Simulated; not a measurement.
**LuNi2, a known structure type with other elements, at an estimated volume**

```
Lu Ni
1.0
     0.00000    3.46355    3.46355
     3.46355    0.00000    3.46355
     3.46355    3.46355    0.00000
Lu Ni
2 4
Direct
  0.00000 0.00000 0.00000
  0.25000 0.25000 0.25000
  0.62500 0.62500 0.62500
  0.12500 0.62500 0.62500
  0.62500 0.62500 0.12500
  0.62500 0.12500 0.62500
```

Single point with r2SCAN, no spin polarisation. Cutoff 500 eV, PAW datasets, 9×9×9 Γ-centred k mesh, fermi-dirac filling (width 0.1 eV).

- Charges: Bader charges in e: Lu +1.42, Ni -0.71. In the mean Lu gives up most and Ni takes most.
- Electronic structure: It is a metal, with about 3 states/eV a cell as the mean within 0.25 eV of the Fermi level, mostly Ni d (57 %) and Lu d (21 %).
- Forces: The forces vanish by the symmetry of the sites.
- Stress: The pressure is 5.2 GPa (compression positive), so with the atoms held at these fractions the cell would first expand.
- Formation energy: -0.46 eV an atom against the elements' usual phases (free molecules for gases, crystals otherwise, with no correction for O₂ or N₂), so it is bound against them; other compounds may still compete. Relaxing would lower it.

Origin: a known structure type with other elements, at an estimated volume, so it need not be a known compound. Caveats: no spin polarisation, so a magnetic state may lie lower.

Run time: the run behind this (6 atoms in its input) took 65 s on one thread (processor not recorded). The program was a development build.
